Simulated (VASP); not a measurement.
A run of VASP 6.6.1 is set up as follows.

INCAR

```
ALGO     = Normal         # electronic algorithm
EDIFF    = 1E-6           # SCF threshold, eV
ENCUT    = 450            # plane-wave cutoff, eV
GGA      = PE             # functional
ISIF     = 2              # what is computed and relaxed
ISMEAR   = 0              # smearing method
IVDW     = 12             # dispersion correction
LASPH    = True           # aspherical terms in the spheres
LCHARG   = False          # write CHGCAR
LREAL    = False          # projectors in reciprocal space
LWAVE    = False          # write WAVECAR
NELM     = 60             # most SCF steps
PREC     = Accurate       # precision mode
SIGMA    = 0.02           # smearing width, eV
```

File KPOINTS:

```
k-points
0
Gamma
  2 2 2
```

The input POSCAR:

```
Si4HO8
1.0
    7.4000000000      0.0000000000      0.0000000000
    0.0000000000      7.4000000000      0.0000000000
    0.0000000000      0.0000000000      7.4000000000
Si O H
8 16 2
Direct
    0.0000000000      0.0000000000      0.0000000000
    0.0000000000      0.5000000000      0.5000000000
    0.5000000000      0.5000000000      0.0000000000
    0.5000000000      0.0000000000      0.5000000000
    0.7500000000      0.2500000000      0.7500000000
    0.2500000000      0.2500000000      0.2500000000
    0.2500000000      0.7500000000      0.7500000000
    0.7500000000      0.7500000000      0.2500000000
    0.1250000000      0.1250000000      0.1250000000
    0.8750000000      0.3750000000      0.6250000000
    0.3750000000      0.6250000000      0.8750000000
    0.6250000000      0.8750000000      0.3750000000
    0.3750000000      0.8750000000      0.6250000000
    0.8750000000      0.6250000000      0.3750000000
    0.6250000000      0.3750000000      0.8750000000
    0.1250000000      0.6250000000      0.6250000000
    0.8750000000      0.8750000000      0.1250000000
    0.3750000000      0.1250000000      0.3750000000
    0.3750000000      0.3750000000      0.1250000000
    0.8750000000      0.1250000000      0.8750000000
    0.6250000000      0.1250000000      0.6250000000
    0.1250000000      0.8750000000      0.8750000000
    0.1250000000      0.3750000000      0.3750000000
    0.6250000000      0.6250000000      0.1250000000
    0.4364864900      0.5000000000      0.5000000000
    0.5635135100      0.5000000000      0.5000000000
```

Potentials or basis: VASP PAW PBE potentials, release 64 (Si, O, H).

Run with:

```sh
$ cat potpaw_PBE.64/Si/POTCAR potpaw_PBE.64/O/POTCAR potpaw_PBE.64/H/POTCAR > POTCAR
$ mpirun -np 1 vasp_std > vasp.out
```

Question: Estimate the largest force.

Answer: 3.626 eV/Å.

Question: Estimate the band gap on the k mesh.

Answer: 5.71 eV, indirect (least direct gap 5.73 eV).

Forces in eV/Å, atoms in the order of the input:
```
Si   0.000  0.000  0.000
Si   0.000  0.000  0.000
Si   0.000  0.000  0.000
Si   0.000  0.000  0.000
Si  -0.117 -0.054  0.054
Si   0.117 -0.054 -0.054
Si   0.117  0.054  0.054
Si  -0.117  0.054 -0.054
O   -0.012  0.008  0.008
O    0.042  0.037 -0.037
O   -0.041  0.018  0.036
O    0.041  0.036 -0.018
O   -0.041  0.036  0.018
O    0.042 -0.037  0.037
O    0.041 -0.018  0.036
O   -0.042 -0.037 -0.037
O    0.012 -0.008  0.008
O   -0.041 -0.036 -0.018
O   -0.041 -0.018 -0.036
O    0.012  0.008 -0.008
O    0.041 -0.036  0.018
O   -0.012 -0.008 -0.008
O   -0.042  0.037  0.037
O    0.041  0.018 -0.036
H    3.626  0.000  0.000
H   -3.626  0.000  0.000
```

Caveat: the k mesh is coarse (spacing up to 0.42 Å⁻¹), so the values aren't converged. PBE gaps usually lie below the measured ones, often by a third to a half.

The PBE+D3(BJ) single point behind this (26 atoms in its input) took 2 min on one MPI rank of Intel Xeon 6975P-C (Granite Rapids). The host was shared with other jobs.
